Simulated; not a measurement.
A relaxed cell of ZrB is given with its symmetry left out. The cell was reached from a generator's guess, though it ends in a space group that the part of the Crystallography Open Database at hand lists for this formula.

Theory: DFT PBE, scalar-relativistic, plane waves, PAW. Cutoff 420 eV, Γ-centred mesh, Gaussian smearing, no spin polarisation.

```yaml
crystal:
  lattice:
    - [0.00000, 2.45225, 2.45225]
    - [2.45225, 0.00000, 2.45225]
    - [2.45225, 2.45225, 0.00000]
  atoms:
    - { symbol: Zr, position: [0.50000, 0.50000, 0.50000] }
    - { symbol: B, position: [0.00000, 0.00000, 0.00000] }
```

The zero of energy is the elements' standard structures at the same level; no fitted shifts are applied.

Task: What space group does it have?

Result: Fm-3m (No. 225), the rock salt type. Conventional cell: a = 4.905 Å. Zr has 6 B at 2.45 Å; B is surrounded by 6 Zr at 2.45 Å.

Task: How far does it lie from the elements in energy?

Result: −0.39 eV/atom.

Task: Is it a metal?

Result: Yes, bands cross the Fermi level on the 18×18×18 mesh.

The last run used an 18×18×18 mesh for its 2-atom cell and Gaussian smearing of 0.10 eV. A structure relaxed within its symmetry needn't be a true minimum. Another cell of the same search, in R-3m, lies 0.34 eV/atom lower, so this cell isn't the stable form at this level.

Wall time of the runs, where recorded: PBE single point (2 atoms), 2.1 s; PBE cell relaxation (3 runs, 2 to 6 atoms), 16 to 51 s each. They ran on one thread of Arm Neoverse V2. The times give a sense of scale, and aren't a controlled comparison. The hosts were shared with other jobs. The program was a development build.
